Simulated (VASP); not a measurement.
Runs of VASP 6.6.1 on EuS. Symmetry: F-43m, No. 216, cubic system. The conventional cell has a = 6.599 Å, b = 6.599 Å, c = 6.599 Å, α = 90.00°, β = 90.00°, γ = 90.00°. Eu (site symmetry -43m) has 4 S at 2.86 Å as nearest neighbours. S (site symmetry -43m) is surrounded by 4 Eu at 2.86 Å. Measurements of this composition are mostly on another form, of space group No. 225.

```csv
level,gap on the mesh (eV),pressure (GPa),moment (μB),relaxed volume (Å³/atom)
rev-vdW-DF2,(a),0.0,7.00,33.32
revPBE,0.42,0.0,7.00,35.41
RPBE,0.45,0.0,7.00,(b)
LDA,0.27,0.0,7.00,(c)
PBE,0.36,0.0,7.00,34.19
```

Alike in all rows: task relaxation of cell and atoms; potentials or basis VASP PAW PBE potentials, release 64 (Eu, S); spin collinear, ferromagnetic start; cell relaxed; k mesh 5 × 5 × 5; cutoff (eV) 600; smearing fermi-dirac 0.05 eV.

Fill in the values left out.

(a) 0.32; (b) 35.88; (c) 31.29.

Caveats: spin-orbit coupling is left out, which moves the levels of the heavy elements; an odd mesh through Γ misses points on the zone boundary, where band edges often lie; a cell with one magnetic atom can't hold antiferromagnetic order, which such compounds often take; without U or exact exchange the f levels are misplaced, which can close gaps and shift moments and volumes; the PAW data sets were made with another functional, which shifts forces and pressure a little (some runs).

A k mesh can miss the band edges, and the runs leave out spin-orbit coupling on Eu.

Wall-clock times with 2 atoms in the input: revPBE cell relaxation, 3.4 min; RPBE cell relaxation, 3.7 min; LDA cell relaxation, 4.5 min; PBE cell relaxation, 7.7 min; rev-vdW-DF2 cell relaxation, 11 min. They ran on one MPI rank of Intel Xeon Platinum 8488C (Sapphire Rapids). Launch command: `mpirun -np 1 vasp_std > vasp.out`. This isn't a like-for-like benchmark. The hosts were shared with other jobs.
